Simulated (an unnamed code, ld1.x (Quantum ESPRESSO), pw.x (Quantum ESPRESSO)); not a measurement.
# From atom to crystal: TM potential for Zr

* Element: zirconium
* Generator: ld1.x (Quantum ESPRESSO) 7.5
* Type: norm-conserving Troullier–Martins (Kleinman–Bylander form)
* Functional: PBE
* Relativity: scalar-relativistic
* Frozen core: [Kr]
* Valence charge: 4
* Reference configuration: 4d2 5s1.75 5p0.25
* Partial waves: 5s (bound): rc 3.35 bohr; 5p (bound): rc 4.20 bohr; 4d (bound): rc 1.85 bohr
* Local potential: all-electron potential smoothed inside 3.55 bohr (lloc = -2)
* Core correction: none

Atomic tests: cutoffs needed: 30 Ry and 40 Ry (the cutoffs (Ry, on a coarse ladder) from which the occupation-weighted sum of valence levels, in a spherical-Bessel basis at the reference potential, stays within 10 and 1 mRy of its value at 400 Ry); ghost test: no extra level below or beside the all-electron valence levels (s, p, d, f tested) (spherical-Bessel basis up to 400 Ry, 20 bohr box); largest excitation error: +314 meV (all-electron minus pseudo) for 4d1 5s0 5p0, out of 7 test configurations.

Crystal test: sc Zr in pw.x 7.5, no spin, 11³ k-points, Fermi–Dirac smearing 0.01 Ry, cutoffs 50/200 Ry. The reference is all-electron LAPW (unnamed code) with the same functional, mesh and smearing; V0 and B0 come from Birch–Murnaghan fits to the pressures at five volumes. Errors are pseudo minus all-electron; Δ is the rms difference of the E(V) curves that follow from these fits, minima aligned, over ±6 % about the mean V0. Mesh and smearing are coarse, so the numbers serve the comparison and aren't converged zero-temperature values; the lattice is a test structure that the element need not adopt.

All-electron: a0 = 2.917 Å (V0 = 24.83 Å³/atom), B0 = 65.9 GPa.

Task: How far does the potential miss the all-electron equation of state?

Result: mean pressure error (GPa): +5.67. The pressure does not cross zero within the volumes sampled, so no fit is given. The largest radius (4.20 bohr) exceeds half the bond length (2.76 bohr), so the spheres overlap, which is one possible source of error among others. This is a poor potential for the solid.

```csv
V (Å³/atom),P all-electron (GPa),P pseudo (GPa)
23.789,3.03,9.25
24.415,1.13,7.07
25.041,-0.56,5.10
25.667,-2.07,3.33
26.293,-3.42,1.71
```

Task: At the middle volume, how do free energy and pressure move when the wave cutoff is lowered (ecutrho kept at four times it)?

Result:

| cutoff (Ry) | shift of F (meV/atom) | shift of P (GPa) |
| --- | --- | --- |
| 22 | +659.4 | -12.73 |
| 30 | +79.7 | -2.70 |
| 40 | +2.3 | -0.17 |

Input at the middle volume:

```
&control
  calculation='scf', prefix='x', pseudo_dir='./', outdir='./tmp', tstress=.true., disk_io='none'
/
&system
  ibrav=0, nat=1, ntyp=1, ecutwfc=50, ecutrho=200, nbnd=9,
  occupations='smearing', smearing='fd', degauss=0.01
/
&electrons
  conv_thr=1e-09, mixing_beta=0.4, electron_maxstep=70
/
ATOMIC_SPECIES
Zr 1.0 Zr.UPF
CELL_PARAMETERS angstrom
  2.92561533 0.00000000 0.00000000
  0.00000000 2.92561533 0.00000000
  0.00000000 0.00000000 2.92561533
ATOMIC_POSITIONS crystal
Zr 0.0000 0.0000 0.0000
K_POINTS automatic
11 11 11 0 0 0
```

```bash
pw.x < Zr.scf.in > Zr.scf.out
```

Lines of the output:

```
Message from routine setup:
     using ibrav=0 with symmetry is DISCOURAGED, use correct ibrav instead
     lattice parameter (alat)  =       5.5286  a.u.
     unit-cell volume          =     168.9850 (a.u.)^3
     number of electrons       =         4.00
     number of Kohn-Sham states=            9
     kinetic-energy cutoff     =      50.0000  Ry
     charge density cutoff     =     200.0000  Ry
     scf convergence threshold =      1.0E-09
     Exchange-correlation= PBE
     number of k points=    56  Fermi-Dirac smearing, width (Ry)=  0.0100
     iteration #  1     ecut=    50.00 Ry     beta= 0.40
     total energy              =      -5.97524467 Ry
     estimated scf accuracy    <       0.00245000 Ry
     iteration #  2     ecut=    50.00 Ry     beta= 0.40
     negative rho (up, down):  3.197E-06 0.000E+00
     total energy              =      -5.97720147 Ry
     estimated scf accuracy    <       0.00120119 Ry
     iteration #  3     ecut=    50.00 Ry     beta= 0.40
     negative rho (up, down):  1.082E-06 0.000E+00
     total energy              =      -5.97829588 Ry
     estimated scf accuracy    <       0.00003881 Ry
     iteration #  4     ecut=    50.00 Ry     beta= 0.40
     total energy              =      -5.97835000 Ry
     estimated scf accuracy    <       0.00000190 Ry
     iteration #  5     ecut=    50.00 Ry     beta= 0.40
     total energy              =      -5.97835300 Ry
     estimated scf accuracy    <       0.00000082 Ry
     iteration #  6     ecut=    50.00 Ry     beta= 0.40
     total energy              =      -5.97835431 Ry
     estimated scf accuracy    <       0.00000001 Ry
     iteration #  7     ecut=    50.00 Ry     beta= 0.40
     total energy              =      -5.97835464 Ry
     estimated scf accuracy    <       0.00000004 Ry
     iteration #  8     ecut=    50.00 Ry     beta= 0.40
     the Fermi energy is     7.2294 ev
!    total energy              =      -5.97835473 Ry
     estimated scf accuracy    <          1.6E-10 Ry
     smearing contrib. (-TS)   =      -0.00796575 Ry
     The total energy is F=E-TS. E is the sum of the following terms:
     one-electron contribution =       4.24311681 Ry
     hartree contribution      =       0.11207614 Ry
     xc contribution           =      -2.11434150 Ry
     ewald contribution        =      -8.21124042 Ry
     convergence has been achieved in   8 iterations
          total   stress  (Ry/bohr**3)                   (kbar)     P=       51.05
     Message from routine punch:
     Nothing written, as per user request (disk_io='none')
```

The run at the middle volume (56 k-points, 8 iterations) took about 4.4 s on one core of a shared host (Neoverse-V1, 32 threads, 247 GiB, load 41).
